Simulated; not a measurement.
**GdBi (rocksalt): which electronic and magnetic state is lowest**

The task here is to estimate one member of a computed series from the others.

Method: DFT PBE+U (U_eff = 6 eV on Gd 4f), scalar-relativistic, plane waves, PAW.

3 further runs of the same task are left out: 3 set aside as unsound or not needed. Runs told in other sessions of the task aren't counted.

### The system as given

The structure is cubic, space group Fm-3m (No. 225). The conventional cell has a = 6.398 Å, b = 6.398 Å, c = 6.398 Å, α = 90.00°, β = 90.00°, γ = 90.00°. Gd (site symmetry m-3m) has 6 Bi at 3.20 Å in its first shell of neighbours. Bi (site symmetry m-3m) has 6 Gd at 3.20 Å in its first shell of neighbours.

Structure file:

```
CELL_PARAMETERS angstrom
0.00000 3.19917 3.19917
3.19917 0.00000 3.19917
3.19917 3.19917 0.00000
ATOMIC_POSITIONS crystal
Gd 0.50000 0.50000 0.50000
Bi 0.00000 0.00000 0.00000
```

This cell comes from an earlier session at PBE+U (U_eff = 6 eV on Gd 4f): 32.742 Å³/atom at 0.00 GPa, on a 8×8×8 mesh, no gap, spin moments in the atoms' spheres Gd 7.07; Bi -0.08 μB.

The first run:

input.yaml reads:

```yaml
crystal:
  lattice:
    - [0.0, 3.1991659193, 3.1991659193]
    - [3.1991659193, 0.0, 3.1991659193]
    - [3.1991659193, 3.1991659193, 0.0]
  atoms:
    - { symbol: Gd, position: [0.5, 0.5, 0.5] }
    - { symbol: Bi, position: [0.0, 0.0, 0.0] }
basis:
  ecutwfc: 420
  ecutrho_ratio: 4
kpoints:
  mp_grid: { grid: [8, 8, 8] }
hamiltonian:
  xc: pbe
  hubbard: { sites: [{ species: Gd, l: f, u_eff: 6.0 }] }
scf:
  occupations: { method: gaussian, width: 0.05 }
output:
  forces: true
  stress: true
  eigenvalues: true
  populations: true
  hubbard: { sites: [{ species: Gd, l: f }] }
```

Run with:

```console
> dft run input.yaml --threads 4 --pin off --max-ram 9216MiB --backend cpu --events-out ev --progress --plain --runs-dir out
```

Steps of the session up to this table: No spin polarisation; Seeding on a coarse mesh: antiferromagnetic, doubled cell, propagation vector (0, 0, 1/2); Antiferromagnetic, doubled cell, propagation vector (0, 0, 1/2); Seeding on a coarse mesh: antiferromagnetic, doubled cell, propagation vector (0, 1/2, 1/2); Antiferromagnetic, doubled cell, propagation vector (0, 1/2, 1/2); Seeding on a coarse mesh: small parallel starting moments; Small parallel starting moments.

One of the session's tables, all rows but one given; the rest of the session is left out.

It belongs to the step «The magnetic starts side by side». 

```
                                                            start  from the base state (meV/atom)  pressure (GPa)
                                                    ferromagnetic                             0.0            0.00
                                             no spin polarisation                          5446.0            0.69
  antiferromagnetic, doubled cell, propagation vector (0, 0, 1/2)                            -7.4            0.01
antiferromagnetic, doubled cell, propagation vector (0, 1/2, 1/2)                               ?               ?
                                  small parallel starting moments                             0.0            0.00
```

Q: Estimate the row for antiferromagnetic, doubled cell, propagation vector (0, 1/2, 1/2) from the others.

As computed: from the base state (meV/atom): -3.6; pressure (GPa): -0.03. In the column «from the base state (meV/atom)» it lies between antiferromagnetic, doubled cell, propagation vector (0, 0, 1/2) (-7.4) and ferromagnetic (0.0).

Propagation vectors are in units of the typed cell's reciprocal vectors.

To keep in mind: Warnings in the runs' records: filled band counts differ across k points, negative dielectric reading, stability check not made, given moment on shells.

Timing: 8 of the runs behind this (PBE+U single point; inputs of 2 to 4 atoms) took 2.8 to 14 s of wall time each (median 7.1 s), on 4 threads of Intel Xeon Platinum 8259CL (Skylake/Cascade Lake). The hosts were shared, so the times are rough. The program was a development build.
